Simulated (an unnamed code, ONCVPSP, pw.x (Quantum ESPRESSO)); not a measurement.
## Equation-of-state test of one ONCV potential (H (Z = 1))

ONCVPSP 4.0.1.1 (patched build) input, shortened (lines: element, Z, core and valence counts, functional; n l f; lmax; l rc ep ncon nbas qcut; lloc lpopt rc5 dvloc0; l nproj debl; icmod fcfact rcfact), LDA (Perdew-Wang 92), scalar-relativistic:

```
  H 1.00    0    1  -001012      upf
    1    0    1.00
    1
    0    0.95    0.00    4    8    7.20
    1    0.95    0.23    3    8   10.50
    0    5    0.95    0.00
    0    0    1.40
    1    1    0.80
    0    0.00    0.00
```

Atomic tests: cutoffs needed: 18 Ha and 28 Ha (the cutoffs (Ha) at which the residual kinetic energy of the hardest occupied pseudo-wave falls to 1 and 0.1 mHa per electron); ghost test: no bound ghost flagged; no localised positive-energy state flagged.

Crystal test: bcc H in pw.x 7.5, no spin, 18³ k-points, Fermi–Dirac smearing 0.01 Ry, cutoffs 65/260 Ry. The reference is all-electron LAPW (unnamed code) with the same functional, mesh and smearing; V0 and B0 come from Birch–Murnaghan fits to the pressures at five volumes. Errors are pseudo minus all-electron; Δ is the rms difference of the E(V) curves that follow from these fits, minima aligned, over ±6 % about the mean V0. Mesh and smearing are coarse, so the numbers serve the comparison and aren't converged zero-temperature values; the lattice is a test structure that the element need not adopt.

| V (Å³/atom) | P all-electron (GPa) | P pseudo (GPa) |
| --- | --- | --- |
| 2.825 | 3.54 | 3.73 |
| 2.900 | 0.40 | 0.58 |
| 2.974 | -2.42 | -2.25 |
| 3.048 | -4.95 | -4.80 |
| 3.123 | -7.22 | -7.09 |

All-electron: a0 = 1.799 Å (V0 = 2.91 Å³/atom), B0 = 114.6 GPa.

Pseudopotential: mean pressure error (GPa): +0.16; a0 (Å): 1.800; a0 error (%): +0.05; B0 error (%): +0.0; Δ (meV/atom): 0.1.

Question: At the middle volume, how do free energy and pressure move when the wave cutoff is lowered (ecutrho kept at four times it)?

Answer:

```json
{"cutoff (Ry)": "29", "shift of F (meV/atom)": "+57.1", "shift of P (GPa)": "-6.38"}
{"cutoff (Ry)": "39", "shift of F (meV/atom)": "+16.9", "shift of P (GPa)": "-2.99"}
{"cutoff (Ry)": "52", "shift of F (meV/atom)": "+2.0", "shift of P (GPa)": "-0.67"}
```

Input at the middle volume:

```
&control
  calculation='scf', prefix='x', pseudo_dir='./', outdir='./tmp', tstress=.true., disk_io='none'
/
&system
  ibrav=0, nat=1, ntyp=1, ecutwfc=65, ecutrho=260, nbnd=7,
  occupations='smearing', smearing='fd', degauss=0.01
/
&electrons
  conv_thr=1e-09, mixing_beta=0.4, electron_maxstep=70
/
ATOMIC_SPECIES
H 1.0 H.UPF
CELL_PARAMETERS angstrom
  -0.90592795 0.90592795 0.90592795
  0.90592795 -0.90592795 0.90592795
  0.90592795 0.90592795 -0.90592795
ATOMIC_POSITIONS crystal
H 0.0000 0.0000 0.0000
K_POINTS automatic
18 18 18 0 0 0
```

```bash
pw.x < H.scf.in > H.scf.out
```

Lines of the output:

```
Message from routine setup:
     using ibrav=0 with symmetry is DISCOURAGED, use correct ibrav instead
     lattice parameter (alat)  =       2.9652  a.u.
     unit-cell volume          =      20.0695 (a.u.)^3
     number of electrons       =         1.00
     number of Kohn-Sham states=            7
     kinetic-energy cutoff     =      65.0000  Ry
     charge density cutoff     =     260.0000  Ry
     scf convergence threshold =      1.0E-09
     Exchange-correlation= SLA  PW   NOGX NOGC
     number of k points=   195  Fermi-Dirac smearing, width (Ry)=  0.0100
     iteration #  1     ecut=    65.00 Ry     beta= 0.40
     total energy              =      -1.07118806 Ry
     estimated scf accuracy    <       0.00001826 Ry
     iteration #  2     ecut=    65.00 Ry     beta= 0.40
     total energy              =      -1.07118858 Ry
     estimated scf accuracy    <       0.00000658 Ry
     iteration #  3     ecut=    65.00 Ry     beta= 0.40
     the Fermi energy is     3.8102 ev
!    total energy              =      -1.07118859 Ry
     estimated scf accuracy    <          1.1E-10 Ry
     smearing contrib. (-TS)   =      -0.00043684 Ry
     The total energy is F=E-TS. E is the sum of the following terms:
     one-electron contribution =       0.63652773 Ry
     hartree contribution      =       0.01677786 Ry
     xc contribution           =      -0.66116961 Ry
     ewald contribution        =      -1.06288773 Ry
     convergence has been achieved in   3 iterations
          total   stress  (Ry/bohr**3)                   (kbar)     P=      -22.53
     Message from routine punch:
     Nothing written, as per user request (disk_io='none')
```

The run at the middle volume (195 k-points, 3 iterations) took about 1.9 s on one core of a shared host (Neoverse-N1, 64 threads, 124 GiB, load 56).
